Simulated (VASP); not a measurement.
System: Ho2O3, 5 atoms in the cell.

```
Ho O
1.0
     3.65000    0.00000    0.00000
    -1.82500    3.16099    0.00000
     0.00000    0.00000    5.80000
Ho O
2 3
Direct
  0.33333 0.66667 0.25000
  0.66667 0.33333 0.75000
  0.00000 0.00000 0.00000
  0.33333 0.66667 0.64500
  0.66667 0.33333 0.35500
```

Computed with VASP 6.6.1, r²SCAN, plane waves, standard recommended PAW potentials, 4f in the valence.

Cutoff 520 eV; orbitals from an earlier step on the same cell; potentials Ho O; PREC = Accurate; k-mesh 5×5×3 Γ-centred; Fermi–Dirac smearing of 0.05 eV; starting moments Ho1 4, Ho2 -4 μB; no spin–orbit coupling.

How large is the gap on this mesh, is it direct, and where do the band edges lie (fractions of the reciprocal vectors of this cell)?

2.64 eV, indirect from (0.400, 0.000, 0.000) to (0.400, 0.200, 0.000); the smallest direct gap is 2.66 eV.

List the levels near the gap for spin up at (0.000, 0.000, 0.000), (0.400, 0.000, 0.000), (0.400, 0.200, 0.000), (0.000, 0.200, 0.333), (0.000, 0.400, 0.333), in eV from the top of the valence band (v1 is the highest filled band, c1 the lowest empty one).


```csv
k,v4,v3,v2,v1,c1,c2,c3
"(0.000, 0.000, 0.000)",-0.45,-0.18,-0.17,-0.17,2.80,2.82,2.82
"(0.400, 0.000, 0.000)",-0.91,-0.20,-0.19,0.00,2.66,2.75,2.86
"(0.400, 0.200, 0.000)",-1.04,-0.18,-0.16,-0.02,2.64,2.73,2.86
"(0.000, 0.200, 0.333)",-0.82,-0.25,-0.14,-0.12,2.71,2.79,2.87
"(0.000, 0.400, 0.333)",-0.90,-0.22,-0.13,-0.01,2.66,2.74,2.84
```

List the levels near the gap for spin down at (0.000, 0.000, 0.000), (0.400, 0.000, 0.000), (0.400, 0.200, 0.000), (0.000, 0.200, 0.333), (0.000, 0.400, 0.333), in eV from the top of the valence band (v1 is the highest filled band, c1 the lowest empty one).


```csv
k,v4,v3,v2,v1,c1,c2,c3
"(0.000, 0.000, 0.000)",-0.45,-0.18,-0.17,-0.17,2.80,2.82,2.82
"(0.400, 0.000, 0.000)",-0.91,-0.20,-0.19,0.00,2.66,2.75,2.86
"(0.400, 0.200, 0.000)",-1.04,-0.18,-0.16,-0.02,2.64,2.73,2.86
"(0.000, 0.200, 0.333)",-0.82,-0.25,-0.14,-0.12,2.71,2.79,2.87
"(0.000, 0.400, 0.333)",-0.90,-0.22,-0.13,-0.01,2.66,2.74,2.84
```

A gap read on the mesh is an upper bound of this method's gap, since the mesh can miss a band edge. The cell is a model and need not be the structure known for this compound. Spin–orbit coupling is left out; with heavy elements it can shift the gap and split levels by tenths of an eV. With an open f shell the self-consistent state may not be the lowest one. Potentials made with PBE were used with another functional. Semilocal functionals give gaps that mostly lie well below measured ones.

Timing: the VASP run behind this (5 atoms in its input) took 4.2 min on one MPI rank (processor not recorded). The command was `vasp_std`. The host was shared with other jobs, which can slow a run.
